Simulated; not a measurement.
The elements of this relaxed trial crystal are hidden behind letters.

```
lattice vectors (Å)
  -2.3873    2.3873    4.8805
   2.3873   -2.3873    4.8805
   2.3873    2.3873   -4.8805
fractional positions
X 0.2500 0.7500 0.5000
X 0.7500 0.2500 0.5000
X 0.5000 0.5000 0.0000
Z 0.0000 0.0000 0.0000
Q 0.0000 0.5000 0.5000
Q 0.7399 0.7399 0.0000
Q 0.5000 0.0000 0.5000
Q 0.2601 0.2601 0.0000
```

Level of theory: DFT PBE, scalar-relativistic, plane waves, PAW. Plane waves to 420 eV, a 12×12×12 mesh through Γ for the 8-atom cell and 0.10 eV Gaussian smearing; no spin polarisation.

- Space group: I4/mmm (No. 139)
- Conventional cell: a = 4.775 Å, c = 9.761 Å
- Volume per atom: 13.91 Å³
- Density: 8.98 g/cm³
- Formation energy: −0.79 eV/atom
- Gap on the 12×12×12 mesh of the 8-atom cell: 0 eV (a metal)

Energies are uncorrected and count from the elements' standard states at the same level.

Question: X is a d-block element of period 5, Z is a d-block element of period 6 and Q is a p-block element of period 2. Which elements are they?

Answer: X = Cd, Z = Hg, Q = O, so the formula is Cd3HgO4. Density times volume gives a mean mass of 8.98 × 13.91/1.6605 = 75.2 u per atom, and this set has 75.2 u. Among the elements that the hints allow, noble gases aside, only these give it. Around Cd on a site of symmetry -4m2 lie 6 O at 2.39–2.44 Å; Hg is surrounded by 4 O at 2.39 Å and 2 O at 2.54 Å; around O on a site of symmetry mmm lie 2 Hg at 2.39 Å and 4 Cd at 2.39–2.44 Å; 2 more sites not described.

Spin–orbit coupling, which can matter for Hg, is left out. A later test with randomly moved atoms came back to the same energy, though modes that don't fit the test's cell weren't probed.

Wall times with 8 atoms in the input, where recorded: PBE single point, 2.8 s; PBE cell relaxation, 37 s. They ran on 4 threads of Arm Neoverse V2. Launch command: `dft run input.yaml --threads 4 --pin off --max-ram 8192MiB --backend cpu --events-out ev --progress --plain --runs-dir out`. Each time covers all that its run computed. The hosts were shared with other jobs. The program was a development build.
